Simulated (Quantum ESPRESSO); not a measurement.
Runs of Quantum ESPRESSO 7.5 on InBSe2. Symmetry: P-4m2, No. 115, tetragonal system. Conventional cell: a = 4.086 Å, b = 4.086 Å, c = 5.748 Å, α = 90.00°, β = 90.00°, γ = 90.00°. Around In (site symmetry -4m2) lie 4 Se at 2.60 Å. B (site symmetry -4m2) has 4 Se at 2.40 Å as nearest neighbours. Around Se (site symmetry 2mm) lie 2 B at 2.40 Å and 2 In at 2.60 Å. The cell was built by a generator and needn't be a form met in nature.

```tsv
task	level	potentials or basis	cutoff (eV)	smearing	form of the LDA correlation	mixing beta	other keys	gap on the mesh (eV)	pressure (GPa)	largest force (eV/Å)
real-space fields	LDA	PseudoDojo 0.4 SR PBE stringent	1415	cold 0.2 eV	PZ81	0.5	-	none	-0.9	1.71
single point	PBE	SSSP 1.3 efficiency PBE	748	fermi-dirac 0.05 eV	-	0.5	-	none	3.2	(c)
band structure	B86bPBE	GBRV 1.5 PBEsol	612	cold 0.05 eV	-	0.5	-	none	3.3	(b)
single point	OLYP	SPMS 1.0 PBE	952	cold 0.05 eV	-	0.2	diago_david_ndim = 3; mixing_beta = 0.2	none	(a)	1.96
```

Alike in all rows: no spin polarisation; cell as given; k mesh 7 × 7 × 5.

Question: Estimate the missing entries.

Answer: (a) 5.1; (b) 1.92; (c) 1.88.

Caveats: the potentials were made for another functional, which shifts forces and pressure (some runs); forces of over 1 eV/Å show positions far from the minimum, so gaps and moduli don't describe the material at rest (some runs); spin-orbit coupling is left out, which moves the levels of the heavy elements (some runs).

A k mesh can miss the band edges, and the runs leave out spin-orbit coupling on In, Se.

A gap of «none» marks a metal or a gap under the smearing width.

The runs don't all hold the same shells in valence.

Time and hardware: 4 timed runs behind this (inputs of 4 atoms) needed 71 s to 3.1 min of wall time each, on one thread of AMD EPYC 7R43 (Zen 3). For example: PBE single point, 71 s; OLYP single point, 1.7 min; B86bPBE band structure, 2.2 min. Each time covers all that its run computed. The hosts were shared with other jobs.
